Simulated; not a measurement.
All numbers below come from DFT PBE, scalar-relativistic, plane waves, PAW. Settings: cutoff 420 eV, Γ-centred meshes spaced at most about 0.3 Å⁻¹, and about 0.25 Å⁻¹ or finer for metals (2π included), Gaussian smearing. No spin polarisation.

Each guess is relaxed in cell and atoms at zero pressure, on a coarse mesh first where it starts far from rest and then on a converged one. The steps can't lower the symmetry of the start, but it can rise. Energies are static (0 K, no zero-point motion).

Two unrelaxed guesses for Sn2GeP2:

A.

Space group I4/mmm (No. 139). a = 4.435 Å, b = 4.435 Å, c = 11.637 Å, α = 90.00°, β = 90.00°, γ = 90.00°
| atom | site | symmetry | x | y | z |
| --- | --- | --- | --- | --- | --- |
| Sn | 4e | 4mm | 0.0000 | 0.0000 | 0.3799 |
| Ge | 2a | 4/mmm | 0.0000 | 0.0000 | 0.0000 |
| P | 4d | -4m2 | 0.0000 | 0.5000 | 0.2500 |

B.

Space group I-4m2 (No. 119). a = 5.779 Å, b = 5.779 Å, c = 7.937 Å, α = 90.00°, β = 90.00°, γ = 90.00°
```
atom  site  symmetry       x       y       z
  Sn    4e      2mm. 0.0000  0.0000  0.8432
  Ge    2c      -4m2  0.0000  0.5000  0.2500
   P    4f      2mm. 0.5000  0.0000  0.1178
```

Problem. Where do they end, and which end is lower?

Solution. B ends lower, by 48 meV/atom. A: I4/mmm at 22.9 Å³/atom → I4/mmm at 23.4 Å³/atom; B: I-4m2 at 26.5 Å³/atom → I4/mmm at 23.0 Å³/atom. Counting Ge or P atoms around Sn (for each partner element, those within 1.25 times its shortest distance or 1.15 times the sum of covalent radii, where it is the nearest in units of that sum or under 1.3; a plus sign parts groups by distance over the sum of covalent radii), the end of A has Sn 5 and the end of B has Sn 2+4. The end of B holds P–P pairs (shortest 2.26 Å); in the end of A the shortest P–P distance is 3.63 Å. End of A. Conventional cell: a = 5.140 Å, c = 8.856 Å. Sn is surrounded by 4 P at 2.69 Å, 1 Sn at 2.85 Å and 1 Ge at 3.00 Å; around Ge lie 2 Sn at 3.00 Å and 8 P at 3.39 Å; P is surrounded by 4 Sn at 2.69 Å and 4 Ge at 3.39 Å. End of B. Conventional cell: a = 5.539 Å, c = 7.496 Å. Sn has 2 Ge at 2.77 Å and 4 P at 2.99 Å; Ge has 2 P at 2.62 Å and 4 Sn at 2.77 Å; P is surrounded by 1 P at 2.26 Å, 1 Ge at 2.62 Å and 4 Sn at 2.99 Å.

Ends held by symmetry can be saddle points. Neither end is the lowest form computed: that has space group P-3m1 (No. 164) and lies 273 meV/atom below the better end. Even the lowest of the cells shown lies +0.32 eV/atom against the elements. Some candidate types were left out of the draw beforehand, so a known form may be missing.
